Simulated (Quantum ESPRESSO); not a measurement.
CuO:

```
Cu O
1.0
     2.83633    0.00000    0.00000
    -1.41816    2.45633    0.00000
     0.00000    0.00000    2.76811
Cu O
1 1
Cartesian
  0.0000 0.0000 0.0000
  1.4182 0.8188 1.3841
```

Measurements of this composition are mostly on another form, of space group No. 15.

| Property | Result |
| --- | --- |
| Program | Quantum ESPRESSO 7.5 |
| Task | single point |
| Functional | PBE |
| Potentials or basis | SSSP 1.3 efficiency PBE |
| Cutoff | 748 eV |
| Density cutoff | 5987 eV |
| k mesh | 11 × 11 × 10 |
| Occupations | fermi-dirac, width 0.05 eV |
| Spin | no spin polarisation |

On this cell: pressure -1.0 GPa; largest force under 0.003 eV/Å; band gap on the k mesh none (metal or under the smearing width).

The same run follows on a disturbed copy (atoms moved at random, drawn with an rms of 0.05 Å):

```xyz
2
Lattice="2.8363 0.0000 0.0000 -1.4182 2.4563 0.0000 0.0000 0.0000 2.7681" Properties=species:S:1:pos:R:3 pbc="T T T"
Cu    0.0271    0.0113   -0.0529
O     1.3653    0.8053    1.4051
```

Task: What changes?

Result: The energy (extrapolated to zero smearing) moves by +3.0 meV/atom; pressure 0.0 GPa; largest force 0.283 eV/Å; band gap on the k mesh none (metal or under the smearing width).

Forces in eV/Å, atoms in the order of the input:
```
Cu   0.046 -0.029  0.278
O   -0.046  0.029 -0.278
```

Stress tensor (GPa, compression positive):
```
 3.57 -0.38 -0.78
-0.38  3.21 -0.29
-0.78 -0.29 -6.81
```

Caveats: an odd number of electrons without spin polarisation forces a metal; a magnetic or distorted state may lie lower; the run has no spin polarisation; semilocal functionals often make such compounds metallic where correlation or magnetic order opens a gap, which also shifts bond lengths.

Timing: of two timed runs behind this (PBE single point; inputs of 2 atoms), the shorter took 21 s of wall time and the longer 85 s, on one thread of Intel Xeon at 2.7 GHz. Launch command: `OMP_NUM_THREADS=1 pw.x -in pw.in > pw.out`. The hosts were shared with other jobs.
